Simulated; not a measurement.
## A small benchmark: atomisation enthalpy at 298 K

8 molecules with oxygen; the atomisation enthalpy at 298 K in kJ/mol, computed less measured. Shapes, held fixed at every level: PBE0-D4/def2-TZVP. Flexible molecules stand in one conformer, not always the lowest. Thermal terms are harmonic and unscaled (PBE0-D4/def2-TZVP); the spin-orbit lowering of the free atoms is taken from their spectra. Programs: an electronic-structure code. Measured values: CRC Handbook of Chemistry and Physics, NIST-JANAF tables.

Levels: A = HF/def2-TZVPP; B = PBE0-D4/def2-TZVPP; C = CCSD(T)/def2-TZVPP; D = CCSD(T)/CBS estimate.

| molecule | from tabulated heats | A | B | C | D |
| --- | --- | --- | --- | --- | --- |
| SO2F2 (sulfuryl fluoride) | 1693 | -883 | -18 | -106 | -3 |
| C3H4O2 (methylglyoxal) | 3792 | -1189 | +21 | -114 | -11 |
| C2H6O2S (dimethyl sulfone) | 3890 | -1305 | 0 | -142 | -5 |
| C3H6O2 (methyl acetate) | 4370 | -1300 | +14 | -124 | -12 |
| C4H6O (vinyl ether) | 4438 | -1278 | +33 | -127 | -15 |
| C3H4F4O (2,2,3,3-tetrafluoro-1-propanol) | 4651 | -1495 | +32 | -127 | +7 |
| C4H6O2 (gamma-butyrolactone) | 5040 | -1495 | +51 | -140 | -12 |
| C4H8O (tetrahydrofuran) | 5045 | -1393 | +35 | -129 | -11 |

(1) Sum up the errors.

Results:

(1) 
```json
{"level": "HF/def2-TZVPP", "kind": "Hartree–Fock", "mean error": "-1292.2", "mean absolute error": "1292.2", "worst case": "C3H4F4O"}
{"level": "PBE0-D4/def2-TZVPP", "kind": "global hybrid", "mean error": "+21.0", "mean absolute error": "25.5", "worst case": "C4H6O2"}
{"level": "CCSD(T)/def2-TZVPP", "kind": "coupled cluster or CI", "mean error": "-126.1", "mean absolute error": "126.1", "worst case": "C2H6O2S"}
{"level": "CCSD(T)/CBS estimate", "kind": "coupled cluster or CI", "mean error": "-7.8", "mean absolute error": "9.5", "worst case": "C4H6O"}
```

On this set CCSD(T)/CBS estimate has the smallest mean absolute error and HF/def2-TZVPP the largest. HF/def2-TZVPP is too low in 8 of 8; PBE0-D4/def2-TZVPP is too high in 6 of 8; CCSD(T)/def2-TZVPP is too low in 8 of 8; CCSD(T)/CBS estimate is too low in 7 of 8. The heats of SO2F2, C3H4F4O come from older tables and can be uncertain by 10 kJ/mol or more. Heats of the atoms come from ATcT where it has them. The levels differ in basis as well as in method. For HF/def2-TZVPP the error tends to grow with the atomisation enthalpy. Hartree–Fock lacks correlation and underbinds. Correlated wave functions converge slowly with the basis. The CBS estimate extrapolates MP2 from def2-TZVPP and def2-QZVPP and adds CCSD(T) − MP2 in the triple-zeta set, cores frozen. The set is small.

Electron pairing in the bonds brings correlation energy that the separated atoms lack, so Hartree–Fock misses a large part of the binding. In SO2F2 it misses more than half, although the absolute error there is the smallest of the set. CCSD(T) treats this correlation well, but the triple-zeta basis describes the short-range electron–electron cusp poorly. Extrapolation brings the mean error from -126.1 to -7.8 kJ/mol, so most of the shortfall comes from the basis rather than from missing higher excitations.

The remaining underbinding in the molecules without fluorine or sulfur probably stems in part from neglected core–valence correlation and from harmonic zero-point energies that are somewhat too large. PBE0 overbinds every molecule except the two sulfur compounds. Sulfur(VI) needs tight d functions for its polar bonds, so a basis deficit may be offsetting the functional's overbinding there, though a different functional error for these bonds is equally possible. The zero error for dimethyl sulfone is therefore no evidence that PBE0 is reliable for sulfones.

Wall time of the runs with 5 to 13 atoms in the input, where recorded: PBE0-D4/def2-TZVPP single point (8 runs), 1.1 to 4.8 s each on 2 to 4 threads, plus one NVIDIA H100 GPU for one of the runs; CCSD(T)/def2-TZVPP single point (8 runs), 9.6 s to 7.4 min each on 2 to 4 threads, plus one NVIDIA H100 GPU for one of the runs; PBE0-D4/def2-TZVP vibrational analysis (8 runs), 19 s to 5.1 min each on 2 to 4 threads, plus one NVIDIA H100 GPU for one of the runs. They ran on 2 to 4 threads of various AMD EPYC, Arm Neoverse and Intel Xeon processors (where recorded), plus one NVIDIA H100 GPU for 3 of the runs. Launch command of the longest: `dft run in.yaml --threads 4 --pin off --events-out ev --progress --plain --max-ram 10444MiB`. Each time covers all that its run computed. Some hosts and some GPUs were shared, so the times are rough. The program was a development build.
